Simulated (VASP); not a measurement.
# The (1 1 0) face of K (space group 229) in VASP

How does the (1 1 0) face of K (space group 229) behave as a surface?

Program: VASP 6.6.1. Level of theory: PBE with D3(BJ); plane waves and PAW (K_pv). Results are calculated unless marked as measured.

## (1) Starting point

The cell holds 4 atoms: 4 K. Cell: a = 4.525 Å, b = 7.389 Å, c = 24.084 Å, α = 90.0°, β = 90.0°, γ = 144.7°. It derives from K. Vacuum lies along c.

## (2) Surface relaxation

The free atoms relax, while those held by selective dynamics keep their cut positions.

INCAR reads:

```
SYSTEM = K
PREC = Normal
ENCUT = 300
EDIFF = 1E-05
NELM = 120
ISMEAR = 0
SIGMA = 0.05
LREAL = .FALSE.
ALGO = Fast
GGA = PE
IVDW = 12
NBANDS = 20
LORBIT = 11
LWAVE = .FALSE.
LCHARG = .FALSE.
KPAR = 2
IBRION = 2
NSW = 40
ISIF = 2
EDIFFG = -0.03
POTIM = 0.4
MAXMIX = 40
IDIPOL = 3
LDIPOL = .TRUE.
DIPOL = 0.5 0.5 0.5
```

POSCAR reads:

```
K
1.0
    4.5249827348      0.0000000000      0.0000000000
   -6.0333103130      4.2661946353      0.0000000000
    0.0000000000      0.0000000000     24.0838987951
K
4
Selective dynamics
Direct
    1.0000000000      1.0000000000      0.7301101430  T T T
    1.0000000000      0.5000000000      0.5767033810  F F F
    1.0000000000      1.0000000000      0.4232966190  F F F
    1.0000000000      0.5000000000      0.2698898570  T T T
```

KPOINTS reads:

```
Automatic mesh
0
Gamma
9 9 1
0 0 0
```

PAW data sets: K_pv (PBE family, release 64).

The run is started by

```sh
mpirun -np 2 vasp_std
```

What it wrote:

```text
[banner, memory and clock lines left out]
running    2 mpi-ranks, on    1 nodes
 distrk:  each k-point on    1 cores,    2 groups
 distr:  one band on    1 cores,    1 groups

 POSCAR found type information on POSCAR K
 POSCAR found :  1 types and       4 ions
 LDA part: xc-table for (Slater+PW92), standard interpolation
 POSCAR, INCAR and KPOINTS ok, starting setup
 FFT: planning ... GRIDC
 FFT: planning ... GRID_SOFT
 FFT: planning ... GRID
 WAVECAR not read
 entering main loop
       N       E                     dE             d eps       ncg     rms          rms(c)
DAV:   1     0.497343315668E+02    0.49734E+02   -0.93477E+03  1384   0.661E+02
DAV:   2    -0.221266114923E+01   -0.51947E+02   -0.49737E+02  1096   0.137E+02
DAV:   3    -0.393368564746E+01   -0.17210E+01   -0.16434E+01  1268   0.207E+01
DAV:   4    -0.399217316195E+01   -0.58488E-01   -0.58260E-01  1280   0.310E+00
DAV:   5    -0.399497349500E+01   -0.28003E-02   -0.27995E-02  1340   0.514E-01    0.291E+00
RMM:   6    -0.387162650451E+01    0.12335E+00   -0.57320E-02  1055   0.102E+00    0.155E+00
RMM:   7    -0.385833413523E+01    0.13292E-01   -0.24612E-02  1062   0.740E-01    0.675E-01
RMM:   8    -0.385404947857E+01    0.42847E-02   -0.82760E-03  1065   0.368E-01    0.121E-01
RMM:   9    -0.385399061505E+01    0.58864E-04   -0.18225E-03  1071   0.186E-01    0.502E-02
RMM:  10    -0.385385376716E+01    0.13685E-03   -0.87139E-04  1044   0.142E-01    0.282E-02
RMM:  11    -0.385359714751E+01    0.25662E-03   -0.79828E-04  1062   0.840E-02    0.194E-02
RMM:  12    -0.385362135231E+01   -0.24205E-04   -0.15691E-04   781   0.343E-02    0.134E-02
RMM:  13    -0.385385646824E+01   -0.23512E-03   -0.98857E-05   852   0.407E-02    0.971E-03
RMM:  14    -0.385392759944E+01   -0.71131E-04   -0.38506E-05   723   0.236E-02    0.614E-03
RMM:  15    -0.385401926092E+01   -0.91661E-04   -0.38026E-05   713   0.237E-02    0.433E-03
RMM:  16    -0.385404124537E+01   -0.21984E-04   -0.13424E-05   534   0.110E-02    0.224E-03
RMM:  17    -0.385404380552E+01   -0.25602E-05   -0.32720E-06   496   0.822E-03
   1 F= -.42386188E+01 E0= -.42367517E+01  d E =-.423862E+01
 curvature:   0.00 expect dE= 0.000E+00 dE for cont linesearch  0.000E+00
 trial: gam= 0.00000 g(F)=  0.243E-04 g(S)=  0.000E+00 ort = 0.000E+00 (trialstep = 0.100E+01)
 search vector abs. value=  0.243E-04
 reached required accuracy - stopping structural energy minimisation
```

It took 47 s on 2 MPI ranks of AMD EPYC 7R43, shared host; peak memory 0.51 GiB; 92 s of CPU time.

Lines that name or quote the potential files are left out of all logs, and their timing lines are given in words.

OUTCAR, selected parts (step 2):

```text
ion  position               nearest neighbor table
   1  0.000  0.000  0.730-   2 4.52   2 4.52   2 5.22   2 5.22
   2  0.000  0.500  0.577-   1 4.52   1 4.52   3 4.52   3 4.52   1 5.22   1 5.22   3 5.22   3 5.22

  LATTYP: Found a base centered orthorhombic cell.
 ALAT       =     5.2250000000
 B/A-ratio  =     1.4142135624
 C/A-ratio  =     4.6093586211

 Subroutine GETGRP returns: Found  8 space group operations
 (whereof  4 operations were pure point group operations)

The static configuration has the point symmetry C_2v.
 The point group associated with its full space group is D_2h.

 Found     25 irreducible k-points:

   k-points           NKPTS =     25   k-points in BZ     NKDIM =     25   number of bands    NBANDS=     20

   dimension x,y,z NGX =    20 NGY =   32 NGZ =  108
   dimension x,y,z NGXF=    40 NGYF=   64 NGZF=  216

   ENCUT  =  300.0 eV  22.05 Ry    4.70 a.u.   6.39 10.44 34.01*2*pi/ulx,y,z

   NELECT =      28.0000    total number of electrons

 k-points in reciprocal lattice and weights: Automatic mesh
   0.00000000  0.00000000  0.00000000       0.012
   0.11111111  0.00000000  0.00000000       0.025
   0.22222222  0.00000000  0.00000000       0.025
   0.33333333  0.00000000  0.00000000       0.025
   0.44444444  0.00000000  0.00000000       0.025
   0.00000000  0.11111111  0.00000000       0.049
   0.11111111  0.11111111  0.00000000       0.049
   0.22222222  0.11111111  0.00000000       0.049
   0.33333333  0.11111111  0.00000000       0.049
[...]
-0.33333333  0.44444444  0.00000000       0.049
  -0.22222222  0.44444444  0.00000000       0.025

 dipolmoment           0.000000      0.000000      0.000000 electrons x Angstroem

 average (electrostatic) potential at core
       1 -17.9357       2 -17.7412       3 -17.7412       4 -17.9357

 E-fermi :  -1.5547

 k-point     1 :       0.0000    0.0000    0.0000
  band No.  band energies     occupation
    ...
     12     -17.1253      2.00000
     13      -3.6398      2.00000
     14      -3.2611      2.00000
     15      -2.6371      2.00000
     16      -1.8458      2.00000
     17      -0.9345      0.00000
     18      -0.2649      0.00000
     19       0.2476      0.00000
     20       1.4129      0.00000

 k-point     2 :       0.1111    0.0000    0.0000
  band No.  band energies     occupation
    ...
     12     -17.1319      2.00000
     13      -3.3295      2.00000
     14      -2.9574      2.00000
     15      -2.3410      2.00000
     16      -1.5572      1.05683
     17      -0.7406      0.00000
     18      -0.0366      0.00000
     19       0.4584      0.00000
     20       1.0636      0.00000

 k-point     3 :       0.2222    0.0000    0.0000
  band No.  band energies     occupation
    ...
     10     -17.1490      2.00000
     11     -17.1441      2.00000
     12     -17.1377      2.00000
     13      -2.4483      2.00000
     14      -2.0965      2.00000
     15      -1.5087      0.19298
     16      -0.7687      0.00000
     17      -0.1738      0.00000
     18       0.1771      0.00000
     19       0.3571      0.00000
    ...

 Edisp (eV)   -0.38458

  Total      -0.29433    -0.38935    -0.21087    -0.13437     0.00000     0.00000
  in kB      -1.01430    -1.34173    -0.72667    -0.46305     0.00000     0.00000
  external pressure =       -1.03 kB  Pullay stress =        0.00 kB

  energy-cutoff  :      300.00
  volume of cell :      464.93
      direct lattice vectors                 reciprocal lattice vectors
     4.524982735  0.000000000  0.000000000     0.220995318  0.312534576  0.000000000
    -6.033310313  4.266194635  0.000000000     0.000000000  0.234400932  0.000000000
     0.000000000  0.000000000 24.083898795     0.000000000  0.000000000  0.041521516

 POSITION                                       TOTAL-FORCE (eV/Angst)
 -----------------------------------------------------------------------------------
      0.00000      0.00000     17.58390         0.000000      0.000000     -0.017737
     -3.01666      2.13310     13.88927         0.000000      0.000000      0.003009
      0.00000      0.00000     10.19463         0.000000      0.000000     -0.003009
     -3.01666      2.13310      6.50000         0.000000      0.000000      0.017737
 -----------------------------------------------------------------------------------
    total drift:                               -0.000000      0.000000      0.000000

  FREE ENERGIE OF THE ION-ELECTRON SYSTEM (eV)
  ---------------------------------------------------
  free  energy   TOTEN  =        -4.2386188367 eV

  energy  without entropy=       -4.2348846578  energy(sigma->0) =       -4.23675175

 reached required accuracy - stopping structural energy minimisation

 vacuum level on the upper side and lower side of the slab         0.239         0.239

 total charge
# of ion       s       p       d       tot
------------------------------------------
    1        0.159   5.992   0.009   6.160
    2        0.151   6.010   0.013   6.174
    3        0.151   6.010   0.013   6.174
    4        0.159   5.992   0.009   6.160
--------------------------------------------------
tot          0.619  24.005   0.044  24.667

[... 3 further parts left out ...]
```

CONTCAR:

```
K
   1.00000000000000
     4.5249827348000000    0.0000000000000000    0.0000000000000000
    -6.0333103130000003    4.2661946352999998    0.0000000000000000
     0.0000000000000000    0.0000000000000000   24.0838987951000014
  K
     4
Selective dynamics
Direct
     0.0000000000000000    0.0000000000000000    0.7301101429999974   T   T   T
     0.0000000000000000    0.5000000000000000    0.5767033810000015   F   F   F
     0.0000000000000000    0.0000000000000000    0.4232966189999985   F   F   F
     0.0000000000000000    0.5000000000000000    0.2698898570000026   T   T   T
```

Dispersion corrections of this kind ignore metallic screening and tend to overbind metals. The run keeps the 8 symmetry operations of its start, so it cannot find a distortion of lower symmetry.

Hardly anything moved in the relaxation; the energy changed by under 0.2 meV an atom.

Numbers from this step:

```
electronic cycles                               : 17
electrons                                       : 28
free energy (TOTEN)                             : -4.239 eV
energy at zero smearing                         : -4.237 eV
Fermi energy                                    : -1.555 eV
labelled metallic, from the levels on this mesh : yes
dipole moment                                   : 0, 0, 0 e·Å
```

The start already met the threshold, so nothing moved, which says little where the restoring forces are soft.

Only the dipole across the slab is computed (IDIPOL = 3); zeros along the plane are no results.

(Part 1 of 2 ends here.)

[Lines on the potential files, build, host, timing and source positions are cut from VASP's logs without a mark.]

[Logs are printed without paths, hosts, clocks, repeated set-up lines and the standing remarks that a program may print on its own settings, such as how far it seeks lower states.]

[Hosts, paths, dates, database ids (printed as entryN), source tags and the programs' standing remarks are cut or masked in the printed files.]

[In band tables of VASP the shares of atoms and orbitals are scaled to a sum of 1 inside the atoms' spheres.]

[Runs that stopped without an error message from VASP are left out.]
